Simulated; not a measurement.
**Trial structures of Si₂Sn: starts and ends**

Level of theory: DFT PBE, scalar-relativistic, plane waves, PAW. All cells share a 420 eV cutoff and Γ-centred k meshes spaced at most about 0.3 Å⁻¹ (about 0.25 or finer for metals, 2π included). No spin polarisation in the final relaxations.

Each guess was relaxed in cell and atoms at zero pressure, within the symmetry of its start. Temperature and zero-point effects are left out. Coordination counts Si atoms around Sn (those within 1.25 times the shortest such distance or 1.15 times the sum of covalent radii; the shortest distance is added where it is long for a bond). For orderings, «n of Z unlike» gives the unlike atoms among the Z nearest shared sites at the start, averaged over those sites.

| guess | made from | start group | V start (Å³/atom) | end group | V end (Å³/atom) | coordination at the end | gap on mesh (eV) | E over the lowest end (meV/atom) |
| --- | --- | --- | --- | --- | --- | --- | --- | --- |
| 1 | Si/Sn on diamond sites, 2.7 of 4 unlike | P-3m1 | 19.5 | P-3m1 | 25.3 | Sn 4 | 0 | 27 |
| 2 | Si/Sn on diamond sites, 2.0 of 4 unlike | P-3m1 | 19.5 | P-3m1 | 25.3 | Sn 3 | 0 | 0 |
| 3 | Si/Sn ordered on a cell of N | P-3m1 | 19.5 | ? | ? | ? | ? | ? |
| 4 | Si/Sn on hcp sites, 4.0 of 12 unlike | P6_3/mmc | 19.5 | P6_3/mmc | 21.6 | Sn 8 from 3.1 Å | 0 | 139 |
| 5 | Si/Sn on fcc sites, 5.3 of 12 unlike | C2/m | 19.5 | C2/m | 20.1 | Sn 10 from 3.0 Å | 0 | 253 |
| 6 | Si/Sn on fcc sites, 4.0 of 12 unlike | P-3m1 | 19.5 | P-3m1 | 20.8 | Sn 6 from 3.0 Å | 0 | 103 |

Guess 3 as it starts:

```cif
data_structure
_symmetry_space_group_name_H-M 'P-3m1'
_symmetry_Int_Tables_number 164
_cell_length_a 3.5923
_cell_length_b 3.5923
_cell_length_c 10.4626
_cell_angle_alpha 90.000
_cell_angle_beta 90.000
_cell_angle_gamma 120.000
_cell_volume 116.93
loop_
_atom_site_label
_atom_site_type_symbol
_atom_site_symmetry_multiplicity
_atom_site_Wyckoff_symbol
_atom_site_fract_x
_atom_site_fract_y
_atom_site_fract_z
_atom_site_occupancy
Si1 Si 2 d 0.66667 0.33333 0.08333 1
Si2 Si 2 d 0.66667 0.33333 0.75000 1
Sn1 Sn 2 d 0.66667 0.33333 0.41667 1
```

Problem. Fill in the missing row: what does this guess relax into, and where does it rank?

Solution. It ends in space group P-3m1 (No. 164), with a = 3.660 Å, c = 11.005 Å, 21.3 Å³/atom and no gap. It lies 167 meV/atom over the lowest end, above guess 4 and below guess 5. Counting Si atoms around Sn, this end has Sn 4 from 3.0 Å and the lowest (guess 2) has Sn 3.

```
CELL_PARAMETERS angstrom
3.66021 0.00000 0.00000
-1.83011 3.16984 0.00000
0.00000 0.00000 11.00476
ATOMIC_POSITIONS crystal
Si 0.66667 0.33333 0.08801
Si 0.66667 0.33333 0.81025
Si 0.33333 0.66667 0.18975
Si 0.33333 0.66667 0.91199
Sn 0.66667 0.33333 0.38085
Sn 0.33333 0.66667 0.61915
```

The zero of energy is the elements' standard structures at the same level; no fitted shifts are applied. The references include grey tin.

Problem. Is the lowest end bound against the elements?

Solution. No: its formation energy is +0.13 eV/atom. The separate elements lie lower, so it is unstable against them.

No dispersion correction is applied, so the spacing and binding between layers, chains or molecules are poorly described (P-3m1 at 21.3 Å³/atom), and this can change margins and order among such cells. The zero gap of P-3m1 at 25.3 Å³/atom may come from the functional, which often closes small gaps. Cells relaxed within their symmetry can be saddle points. A lower structure may well exist outside this small set. Some structure types and database cells were kept out of the candidates from the start, so a known form may be missing.

Timing: 6 of the runs behind this (PBE cell relaxation; inputs of 3 to 6 atoms) took 29 s to 2.7 min of wall time each (median 1.8 min), on one thread of Arm Neoverse V1. Launch command: `dft run input.yaml --threads 1 --pin off --max-ram 2560MiB --backend cpu --events-out ev --progress --plain --runs-dir out`. The hosts were shared with other jobs. The program was a development build.
